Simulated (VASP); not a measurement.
The system is Be3C.

```
Be C
1.0
    -1.55679    1.55679    3.41241
     1.55679   -1.55679    3.41241
     1.55679    1.55679   -3.41241
Be C
3 1
Direct
  0.75000 0.25000 0.50000
  0.25000 0.75000 0.50000
  0.50000 0.50000 0.00000
  0.00000 0.00000 0.00000
```

The cell was built by a generator and needn't be a form met in nature.

- Program: VASP 6.6.1
- Task: relaxation of cell and atoms
- Functional: PBE
- Potentials or basis: VASP PAW PBE potentials, release 64 (Be, C)
- Cutoff: 600 eV
- k mesh: 12 × 12 × 12
- Occupations: gaussian, width 0.05 eV
- Spin: no spin polarisation

At the start: pressure -18.8 GPa; volume 8.27 Å³/atom.

Question: How do energy, volume and symmetry change on relaxing?

Answer: Over 6 steps the energy falls by 85.5 meV/atom and the volume is 6.97 Å³/atom (-15.7 %); space group I4/mmm (No. 139, to 0.05 Å).

The path:
```csv
step,energy change (eV),largest force (eV/Å),pressure (GPa),volume (Å³)
1,0.0000,0.0000,-18.83,33.08
2,-0.3322,0.0000,-3.35,28.64
3,-0.3390,0.0000,-0.20,28.04
4,-0.3390,0.0000,0.30,27.94
5,-0.3420,0.0000,0.37,27.90
6,-0.3422,0.0000,0.39,27.89
```

Final structure:
```
CELL_PARAMETERS angstrom
-1.47638 1.47638 3.19891
1.47638 -1.47638 3.19891
1.47638 1.47638 -3.19891
ATOMIC_POSITIONS crystal
Be 0.75000 0.25000 0.50000
Be 0.25000 0.75000 0.50000
Be 0.50000 0.50000 0.00000
C 0.00000 0.00000 0.00000
```

Caveat: the volume moved by over 15 % at a fixed basis, so the end points are rough.

The PBE cell relaxation behind this (4 atoms in its input) took 2.8 min of wall time on one MPI rank of AMD EPYC 7R13 (Zen 3). Command: `mpirun -np 1 vasp_std > vasp.out`. The host was shared, so the time is rough.
